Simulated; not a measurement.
Computed with an electronic-structure code, DFT PBE, scalar-relativistic, plane waves, PAW, and for the lanthanide a 4f-in-core norm-conserving potential. Settings: cutoff 690 eV, Γ-centred meshes spaced at most about 0.3 Å⁻¹, and about 0.25 Å⁻¹ or finer for metals (2π included), Gaussian smearing. No spin polarisation in the final relaxations.

These are static total energies at zero pressure. All come from trial cells, and lower structures may exist.

Task: Order these relaxed structures of TbCl by energy, lowest first, with the energy over the lowest of them.
A.

```cif
data_structure
_symmetry_space_group_name_H-M 'Fm-3m'
_symmetry_Int_Tables_number 225
_cell_length_a 5.5935
_cell_length_b 5.5935
_cell_length_c 5.5935
_cell_angle_alpha 90.000
_cell_angle_beta 90.000
_cell_angle_gamma 90.000
_cell_volume 175.01
loop_
_atom_site_label
_atom_site_type_symbol
_atom_site_symmetry_multiplicity
_atom_site_Wyckoff_symbol
_atom_site_fract_x
_atom_site_fract_y
_atom_site_fract_z
_atom_site_occupancy
Tb1 Tb 4 a 0.00000 0.00000 0.00000 1
Cl1 Cl 4 b 0.50000 0.00000 0.00000 1
```

B.

```cif
data_structure
_symmetry_space_group_name_H-M 'Pm-3m'
_symmetry_Int_Tables_number 221
_cell_length_a 3.4910
_cell_length_b 3.4910
_cell_length_c 3.4910
_cell_angle_alpha 90.000
_cell_angle_beta 90.000
_cell_angle_gamma 90.000
_cell_volume 42.55
loop_
_atom_site_label
_atom_site_type_symbol
_atom_site_symmetry_multiplicity
_atom_site_Wyckoff_symbol
_atom_site_fract_x
_atom_site_fract_y
_atom_site_fract_z
_atom_site_occupancy
Tb1 Tb 1 a 0.00000 0.00000 0.00000 1
Cl1 Cl 1 b 0.50000 0.50000 0.50000 1
```

C.

```cif
data_structure
_symmetry_space_group_name_H-M 'P6/mmm'
_symmetry_Int_Tables_number 191
_cell_length_a 3.7240
_cell_length_b 3.7240
_cell_length_c 5.2463
_cell_angle_alpha 90.000
_cell_angle_beta 90.000
_cell_angle_gamma 120.000
_cell_volume 63.01
loop_
_atom_site_label
_atom_site_type_symbol
_atom_site_symmetry_multiplicity
_atom_site_Wyckoff_symbol
_atom_site_fract_x
_atom_site_fract_y
_atom_site_fract_z
_atom_site_occupancy
Tb1 Tb 1 a 0.00000 0.00000 0.00000 1
Cl1 Cl 1 b 0.00000 0.00000 0.50000 1
```

D.

```cif
data_structure
_symmetry_space_group_name_H-M 'P4/mmm'
_symmetry_Int_Tables_number 123
_cell_length_a 3.5790
_cell_length_b 3.5790
_cell_length_c 5.2508
_cell_angle_alpha 90.000
_cell_angle_beta 90.000
_cell_angle_gamma 90.000
_cell_volume 67.26
loop_
_atom_site_label
_atom_site_type_symbol
_atom_site_symmetry_multiplicity
_atom_site_Wyckoff_symbol
_atom_site_fract_x
_atom_site_fract_y
_atom_site_fract_z
_atom_site_occupancy
Tb1 Tb 1 b 0.00000 0.00000 0.50000 1
Cl1 Cl 1 a 0.00000 0.00000 0.00000 1
```

Result: C (0 meV/atom), A (111 meV/atom), D (138 meV/atom), B (232 meV/atom). Forms: C P6/mmm; A rock salt type, Fm-3m; D P4/mmm; B caesium chloride type, Pm-3m. Counting Cl atoms around Tb (those within 1.25 times the shortest such distance or 1.15 times the sum of covalent radii, 1.27 where that leaves under three): C has Tb 2; A has Tb 6; D has Tb 2; B has Tb 8.

Cells relaxed within their symmetry can be saddle points. Some types were kept out of the candidates beforehand, so the set may lack a known form.

The lanthanide is trivalent by construction, without f bands, f moments or other valences.

Time and hardware: 4 of the runs behind this (PBE cell relaxation; inputs of 2 atoms) took 62 s to 4.3 min of wall time each, on one thread of Intel Xeon at 2.5 GHz (Skylake/Cascade Lake). Launch command: `dft run input.yaml --threads 1 --pin off --max-ram 2560MiB --backend cpu --events-out ev --progress --plain --runs-dir out`. The hosts were shared, so the times are rough. The program was a development build.
